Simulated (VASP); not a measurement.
Set up this calculation in VASP 6.6.1, as the native input.

```yaml
Task: single point
Functional: PBE
Potentials_or_basis: VASP PAW PBE potentials, release 64 (N, C)
Cutoff: 520 eV
k_mesh: 9 × 9 × 9
Occupations: methfessel-paxton, width 0.1361 eV
Spin: no spin polarisation
Dipole_correction: no
Further_INCAR_settings: ALGO = Normal; EDIFF = 1e-07; NBANDS = 14
```

The structure of CN2 lies in POSCAR:

```
CN2
1.0
    0.0000000000      2.4922210000      2.4922210000
    2.4922210000      0.0000000000      2.4922210000
    2.4922210000      2.4922210000      0.0000000000
N C
2 1
Direct
    0.2500000000      0.2500000000      0.2500000000
    0.7500000000      0.7500000000      0.7500000000
    0.0000000000      0.0000000000      0.0000000000
```

The cell was built by a generator and needn't be a form met in nature.

One way to write it, as run:

INCAR

```
PREC = Accurate
ENCUT = 520
EDIFF = 1E-7
ISMEAR = 1
SIGMA = 0.1361
LREAL = False
LASPH = True
NELM = 100
ALGO = Normal
ISIF = 2
LWAVE = False
LCHARG = False
GGA = PE
NBANDS = 14
```

KPOINTS

```
Automatic mesh
0
Gamma
  9 9 9
```

Potentials or basis: VASP PAW PBE potentials, release 64 (N, C).

The run is started by

```console
$ cat potpaw_PBE.64/N/POTCAR potpaw_PBE.64/C/POTCAR > POTCAR
$ mpirun -np 1 vasp_std > vasp.out
```

It gave:

```yaml
Pressure: -32.5 GPa
Band_gap_on_the_k_mesh: none (metal or under the smearing width)
```

Caveat: the pressure on the cell as given is tens of GPa.

Wall time 14 s on 1 thread of Intel(R) Xeon(R) Platinum 8488C (Sapphire Rapids), with other jobs on the host, peak memory 0.15 GiB.
